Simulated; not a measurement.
The calculation used DFT PBE, scalar-relativistic, plane waves, PAW. All cells share a 420 eV cutoff and Γ-centred k meshes spaced at most about 0.3 Å⁻¹ (about 0.25 or finer for metals, 2π included). No spin polarisation.

Each guess is relaxed in cell and atoms at zero pressure, on a coarse mesh first where it starts far from rest and then on a converged one. The steps can't lower the symmetry of the start, but it can rise. Energies are static (0 K, no zero-point motion).

Two unrelaxed guesses for Sn3GeSe:

A.

```
CELL_PARAMETERS angstrom
4.32221 0.00000 0.00000
-2.16110 3.74314 0.00000
0.00000 0.00000 14.47618
ATOMIC_POSITIONS crystal
Sn 0.66667 0.33333 0.58603
Sn 0.00000 0.00000 0.75000
Sn 0.66667 0.33333 0.91397
Sn 0.00000 0.00000 0.25000
Sn 0.33333 0.66667 0.41397
Sn 0.33333 0.66667 0.08603
Ge 0.66667 0.33333 0.75000
Ge 0.33333 0.66667 0.25000
Se 0.00000 0.00000 0.50000
Se 0.00000 0.00000 0.00000
```

B.

```
CELL_PARAMETERS angstrom
4.95198 0.00000 0.00000
0.00000 4.95198 0.00000
0.00000 0.00000 4.95198
ATOMIC_POSITIONS crystal
Sn 0.00000 0.50000 0.50000
Sn 0.50000 0.00000 0.50000
Sn 0.50000 0.50000 0.00000
Ge 0.50000 0.50000 0.50000
Se 0.00000 0.00000 0.00000
```

Question: Where do they end, and which end is lower?

Answer: A ends lower, by 0.31 eV/atom. A: P6_3/mmc at 23.4 Å³/atom → P6_3/mmc at 32.6 Å³/atom; B: Pm-3m at 24.3 Å³/atom → Pm-3m (antiperovskite type) at 31.7 Å³/atom. Counting Ge or Sn atoms around Se (for each partner element, those within 1.25 times its shortest distance or 1.15 times the sum of covalent radii, where it is the nearest in units of that sum or under 1.3; the shortest distance is added where it is long for a bond), the end of A has Se 6 and the end of B has Se 12 from 3.8 Å. End of A. Conventional cell: a = 4.714 Å, c = 16.954 Å. Around Sn on a site of symmetry 3m lie 1 Ge at 2.86 Å and 3 Se at 3.05 Å; around Ge lie 5 Sn at 2.72–2.86 Å; Se is surrounded by 6 Sn at 3.05 Å; 1 more site not described. End of B. Conventional cell: a = 5.410 Å. Around Sn lie 2 Ge at 2.71 Å, 4 Se at 3.83 Å and 8 Sn at 3.83 Å; Ge has 6 Sn at 2.71 Å; around Se lie 12 Sn at 3.83 Å (long contacts).

Ends held by symmetry can be saddle points. Neither end is the lowest form computed: that has space group P4mm (No. 99) and lies 100 meV/atom below the better end. Even the lowest of the cells shown lies +0.18 eV/atom against the elements. Some structure types and database cells were kept out of the candidates from the start, so a known form may be missing.
